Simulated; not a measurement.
# GaBAs2 (ordering on zincblende): the band gap by level of theory

All numbers come from an electronic-structure code. These are computed values for a non-magnetic cell that may be hypothetical; none is a measurement.

Structure: an ordered 8-atom cell of GaBAs2 on the zincblende lattice (R3m), at its r2SCAN minimum. It is trigonal, R3m (No. 160); a = 3.696 Å, c = 36.708 Å in the conventional setting, 18.09 Å³ an atom. B is surrounded by 4 As at 2.07–2.23 Å; Ga is surrounded by 4 As at 2.35–2.44 Å; Ga is surrounded by 4 As at 2.34–2.41 Å; As is surrounded by 4 B at 2.07–2.23 Å; As is surrounded by 3 B at 2.23 Å and 1 Ga at 2.44 Å; As is surrounded by 4 Ga at 2.35–2.41 Å; As is surrounded by 1 B at 2.07 Å and 3 Ga at 2.34 Å.

```cif
data_structure
_symmetry_space_group_name_H-M 'R3m:H'
_symmetry_Int_Tables_number 160
_cell_length_a 3.6960
_cell_length_b 3.6960
_cell_length_c 36.7082
_cell_angle_alpha 90.000
_cell_angle_beta 90.000
_cell_angle_gamma 120.000
_cell_volume 434.27
loop_
_atom_site_label
_atom_site_type_symbol
_atom_site_symmetry_multiplicity
_atom_site_Wyckoff_symbol
_atom_site_fract_x
_atom_site_fract_y
_atom_site_fract_z
_atom_site_occupancy
B1 B 3 a 0.66667 0.33333 0.32969 1
B2 B 3 a 0.00000 0.00000 0.25558 1
Ga1 Ga 3 a 0.33333 0.66667 0.17144 1
Ga2 Ga 3 a 0.66667 0.33333 0.07914 1
As1 As 3 a 0.00000 0.00000 0.31196 1
As2 As 3 a 0.33333 0.66667 0.23793 1
As3 As 3 a 0.66667 0.33333 0.14488 1
As4 As 3 a 0.00000 0.00000 0.05272 1
```

Relaxed lattice by functional, symmetry kept:

| functional | k mesh | a (Å) | c (Å) | volume (Å³/atom) |
| --- | --- | --- | --- | --- |
| PBE | 8×8×8 | 3.727 | 37.091 | 18.59 |
| r2SCAN | 8×8×8 | 3.696 | 36.708 | 18.09 |

On this one geometry the levels give:
```json
{"level": "PBE", "k mesh": "8×8×8", "gap (eV)": "0.21", "kind": "indirect", "edges": "Γ → T", "least direct gap (eV)": "0.22", "rough cost": "2 core-minutes"}
{"level": "PBE+SOC", "k mesh": "8×8×8", "gap (eV)": "0.09", "kind": "indirect", "edges": "Γ → T", "least direct gap (eV)": "0.11", "rough cost": "10 core-minutes"}
{"level": "r2SCAN", "k mesh": "8×8×8", "gap (eV)": "0.43", "kind": "indirect", "edges": "Γ → T", "least direct gap (eV)": "0.44", "rough cost": "2.8 core-minutes"}
{"level": "HSE06", "k mesh": "4×4×4", "gap (eV)": "0.95", "kind": "indirect", "edges": "Γ → T", "least direct gap (eV)": "0.96", "rough cost": "27 core-minutes"}
{"level": "PBE0", "k mesh": "4×4×4", "gap (eV)": "1.64", "kind": "indirect", "edges": "Γ → T", "least direct gap (eV)": "1.65", "rough cost": "24 core-minutes"}
```
PBE, PBE+SOC: smearing of 0.02 eV; the others have fixed occupations.
Wave cutoffs: 420 eV, 500 eV (r2SCAN). Gaps under 0.1 eV (PBE+SOC) can't be told from a closed one: the bands may be in normal order or already inverted, which a gap's size doesn't show.
Costs come from shared machines and give only the order; PBE's includes the band path. The runs had 4 threads of AMD EPYC (Zen 3) (shared host).

With HSE06 the valence top lies at Γ and the conduction bottom at T, 0.95 eV higher; the smallest vertical gap, at Γ, is 0.96 eV. Least and direct gap differ so little that the kind isn't settled. Spin-orbit coupling changes the PBE gap by -0.11 eV, to 0.09 eV. With so small a gap spin-orbit coupling can invert the bands, which the size of the gap doesn't show: the edges may have crossed and parted again.

r2SCAN covers 30 % of the step from PBE to HSE06, while HSE06 needs about 9 times r2SCAN's cost (on a coarser mesh). Spin-orbit coupling moves the least or the direct gap by up to 0.11 eV, so it has to be included where a tenth of an eV counts. Direct and least gap lie within 0.04 eV at some levels, so the kind of gap isn't settled.

Only the levels marked +SOC include spin-orbit coupling.
